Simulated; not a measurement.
**Calculated with an electronic-structure code: BaGaGeH, settings compared**

Run with:

```bash
dft run input.yaml --threads 1 --pin off --max-ram 2560MiB --backend cpu --events-out ev --progress --plain --runs-dir out
```

input.yaml:

```yaml
crystal:
  lattice:
    - [4.309367, 0.0, 0.0]
    - [-2.154683, 3.732023, 0.0]
    - [0.0, 0.0, 5.279938]
  atoms:
    - { symbol: Ba, position: [0.0, 0.0, 0.0] }
    - { symbol: H, position: [0.6667, 0.3333, 0.8759] }
    - { symbol: Ge, position: [0.3333, 0.6667, 0.4555] }
    - { symbol: Ga, position: [0.6667, 0.3333, 0.5423] }
  symmetry: { tolerance: 0.0003 }
kpoints:
  mp_grid: { grid: [5, 5, 4], shift: [0, 0, 0] }
magnetization:
  spin_polarized: false
scf:
  occupations: { method: fermi_dirac, width: 0.0231 }
hamiltonian:
  pseudopotentials: { kind: paw }
  xc: pbesol
basis:
  ecutwfc: 420
output:
  forces: true
  stress: true
  eigenvalues: true
```

Origin of the cell: a known structure type with other elements, at an estimated volume, so it need not be a known compound.

Output of this run (shortened):

```
Warning: the atoms were moved onto the symmetric positions of the space group found under crystal.symmetry.tolerance 3.0e-4 (fractional; no operation is sought that the atoms, as they stand i […]
Pseudopotentials: kind: paw
Pseudopotential: Ba, paw, valence charge 10, recommended cutoff 420 eV (normal), Ba.paw
Pseudopotential: H, paw, valence charge 1, recommended cutoff 420 eV (normal), H.paw
Pseudopotential: Ge, paw, valence charge 14, recommended cutoff 420 eV (normal), Ge.paw
Pseudopotential: Ga, paw, valence charge 13, recommended cutoff 420 eV (normal), Ga.paw
Functional definition: PBEsol
  exchange = pbesol_x
  correlation = pbesol_c
Crystal: 4 atoms, lattice volume = 84.915 Å³
Basis set: ecut = 420 eV, 1607 PW (Γ), exchange–correlation on 60×60×72 points (8 copies of the dense FFT grid, shifted against one another)
Bands: 23, of which v1, the nominal top of the filled ones, is band 19 counted from 1 (18 counted from 0)
Symmetry: 6 space group operations
Space group: P3m1 (ITA 156), of the structure as read, at distance tolerance 1.3e-3 Å
[… 12 lines left out …]
Initial density: superposition of atomic densities (neutral atoms: chi_scale 0, normalization atom), corrected by the library's trained network
Functional: x = pbesol(κ = 0.804, μ = 0.123457), c = pbesol(β = 0.046)
SCF iter   1: F=—  HF=-13877.113180 eV  Δρ=4.20e-3  dr2=1.36e-2
SCF iter   2: F=—  HF=-13877.108220 eV  Δρ=1.94e-3  dr2=3.21e-3
SCF iter   3: F=—  HF=-13877.107467 eV  Δρ=2.64e-4  dr2=6.25e-5
SCF iter   4: F=—  HF=-13877.107463 eV  Δρ=1.18e-4  dr2=1.27e-5
SCF iter   5: F=—  HF=-13877.107460 eV  Δρ=6.53e-5  dr2=3.08e-6
SCF iter   6: F=—  HF=-13877.107459 eV  Δρ=1.63e-5  dr2=2.63e-7
SCF iter   7: F=-13877.107459 eV  HF=-13877.107459 eV  Δρ=3.35e-6  dr2=1.11e-8
SCF 1 converged in 7 iterations: F = -13877.107459 eV  dr2 = 1.11e-8
SCF converged after 7 iterations
Free energy (F): -13877.107459 eV
Harris-Foulkes:  -13877.107459 eV  (|F-HF|=4.91e-11)
Internal energy: -13877.107446 eV  (E = F + TS)
E sigma→0 (E₀):  -13877.107453 eV
Entropy (-TS):   -0.000013 eV (-0.003 meV/atom)
Fermi energy:    8.619372 eV
--- Per-component energies (eV) ---
  E_band       = -230.055378
  E_kinetic    = 409.922437
  E_local      = -5162.022344  (includes V_loc(G=0)·N_el)
  E_nonlocal   = 904.328416
  E_hartree    = 2324.664793
  E_xc         = -320.017794
  E_vxc        = -271.093914  (∫ρ·V_xc dr)
  E_paw        = -9068.527489  (= ΣΔE_a)
  E_vpaw       = -760.515738  (= ΣTr[D̂ρ^β])
  E_aug_tail   = -0.000978  (compensation charges beyond the density's cutoff)
  E_ewald      = -2967.386834
  E_core_change = 1.932347  (= ΣΔE_core)
  E_smearing   = -0.000013  (= −TS)
  Σ components = -13877.107459   (vs F -13877.107459, Δ=0.00e0)
--- Forces (eV/Å), atoms counted from 1 ---
  atom   1  Ba     0.000000    -0.000000    -0.016870
  atom   2  H      0.000000    -0.000000    -0.031669
  atom   3  Ge     0.000000    -0.000000    -0.137501
  atom   4  Ga    -0.000000     0.000000     0.186055
  max |Σ_I F_I| component: 1.53e-5 eV/Å
--- Stress (GPa, compression-positive) ---
       -0.853677       0.000000       0.000000
        0.000000      -0.853677       0.000000
        0.000000       0.000000      -2.748621
  P = ⅓ Tr σ = -1.4853 GPa (-14.853 kbar)
```

The same input was run again with these changes:

1. `hamiltonian.xc` pbesol → rpbe; `basis.xc_grid` default → 3; `scf.convergence.dr2_threshold` default → 1.0e-11
2. `hamiltonian.xc` pbesol → pbe
3. `hamiltonian.xc` pbesol → pbe; `hamiltonian.dispersion` default → d3bj
4. `basis.xc_grid` default → 2

| run | end | SCF iterations | P (GPa) | max force component (eV/Å) | moment (μB) | ΔE(σ→0) (meV/atom) |
| --- | --- | --- | --- | --- | --- | --- |
| base | converged | 7 | -1.49 | 0.186 | – | 0 |
| 1 | converged | 10 | 2.85 | 0.193 | – | – |
| 2 | converged | 7 | 1.12 | 0.184 | – | – |
| 3 | converged | 7 | -0.74 | 0.187 | – | – |
| 4 | converged | 7 | -1.49 | 0.186 | – | 0.00 |

Energies are compared only where functional, datasets, charge and starting cell are the same.

Run 1: forces of this functional can be a tenth off on datasets made under PBE.

The base run took 2.9 s on 1 thread of Intel(R) Xeon(R) Platinum 8488C (Sapphire Rapids), with other jobs on the host, peak memory 0.4 GiB, from the program's own first density.
